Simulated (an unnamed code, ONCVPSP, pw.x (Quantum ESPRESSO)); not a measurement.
**Equation-of-state test of one ONCV potential (carbon)**

C (Z = 6), optimised norm-conserving Vanderbilt (ONCV), made with ONCVPSP 4.0.1.1 (patched build) (PBEsol, scalar-relativistic). Core [He], reference 2s2 2p2. Waves: 2s: rc 1.00 bohr, ncon 4, nbas 9, qcut 7.7 1/bohr, 1 projector; 2p: rc 3.05 bohr, ncon 4, nbas 8, qcut 3.7 1/bohr, 1 projector; d scattering state at 0.05 Ha: rc 2.85 bohr, ncon 4, nbas 9, qcut 3.6 1/bohr, 3 projectors, debl 2 Ha. Local part: polynomial inside 1.00 bohr (lpopt 5, dvloc0 3.5 Ha). Core correction: Teter function, fcfact 5, rcfact 1.45.

Crystal test: diamond C in pw.x 7.5, no spin, 13³ k-points, Fermi–Dirac smearing 0.01 Ry, cutoffs 65/260 Ry. The reference is all-electron LAPW (unnamed code) with the same functional, mesh and smearing; V0 and B0 come from Birch–Murnaghan fits to the pressures at five volumes. Errors are pseudo minus all-electron; Δ is the rms difference of the E(V) curves that follow from these fits, minima aligned, over ±6 % about the mean V0. Mesh and smearing are coarse, so the numbers serve the comparison and aren't converged zero-temperature values; the lattice is a test structure that the element need not adopt.

All-electron: a0 = 3.554 Å (V0 = 5.61 Å³/atom), B0 = 450.3 GPa.

Problem. How far does the potential miss the all-electron equation of state?

Solution. converged, but broken (pressure over 100 GPa off). The pressure does not cross zero within the volumes sampled, so no fit is given. The largest radius (3.05 bohr) exceeds half the bond length (1.45 bohr), so the spheres overlap, which is one possible source of error among others. The pseudo pressure rises with volume over the whole range, a mechanical instability. A pressure error of this size marks a broken potential; the numbers have no physical meaning.

```
V (Å³/atom)  P all-electron (GPa)  P pseudo (GPa)
      5.318                 26.60         -296.61
      5.458                 13.07         -295.93
      5.598                  1.03         -293.85
      5.738                 -9.69         -290.63
      5.878                -19.23         -286.51
```

Problem. At the middle volume, how do free energy and pressure move when the wave cutoff is lowered (ecutrho kept at four times it)?

Solution.

```csv
cutoff (Ry),shift of F (meV/atom),shift of P (GPa)
29,+239.8,-17.99
39,+54.5,-6.44
52,+5.0,-0.82
```

The run at the middle volume (84 k-points, 7 iterations) took about 5.3 s on one core of a shared host (Intel(R) Xeon(R) 6975P-C, 192 threads, 1512 GiB, load 55).
